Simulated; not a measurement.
Cs₂NaYF₆: reading a single point

```yaml
crystal:
  lattice:
    - [0.00000, 4.46694, 4.46694]
    - [4.46694, 0.00000, 4.46694]
    - [4.46694, 4.46694, 0.00000]
  atoms:
    - { symbol: F, position: [0.75600, 0.24400, 0.24400] }
    - { symbol: F, position: [0.24400, 0.75600, 0.24400] }
    - { symbol: F, position: [0.24400, 0.75600, 0.75600] }
    - { symbol: F, position: [0.75600, 0.24400, 0.75600] }
    - { symbol: F, position: [0.24400, 0.24400, 0.75600] }
    - { symbol: F, position: [0.75600, 0.75600, 0.24400] }
    - { symbol: Na, position: [0.50000, 0.50000, 0.50000] }
    - { symbol: Y, position: [0.00000, 0.00000, 0.00000] }
    - { symbol: Cs, position: [0.25000, 0.25000, 0.25000] }
    - { symbol: Cs, position: [0.75000, 0.75000, 0.75000] }
```

Single point with LDA, no spin polarisation. Cutoff 420 eV, PAW datasets, 5×5×5 Γ-centred k mesh, fermi-dirac filling (width 0.1 eV).

Forces: The largest is on F2 (and as large on other atoms): 0.39 eV/Å, components (0.00, -0.39, 0.00). It makes 0° with the line to a nearest neighbour, Y8 at 2.18 Å, pointing towards it.
Stress: The pressure is -3.1 GPa (compression positive), so with the atoms held at these fractions the cell would first shrink.
Charges: Bader charges in e: Cs +0.89, Na +0.89, Y +2.27, F -0.82. In the mean Y gives up most and F takes most.
Band edges: Within 0.7 eV of the edges, the states project mainly on F p (94 %) below the gap and on Cs s (57 %) and F s (13 %) above it.
Electronic structure: The gap is 7.05 eV, direct at the points sampled.

Origin: a known structure type with other elements, at an estimated volume, so it need not be a known compound.

Run time: the run behind this (10 atoms in its input) took 73 s of wall time on one thread (processor not recorded). The program was a development build.
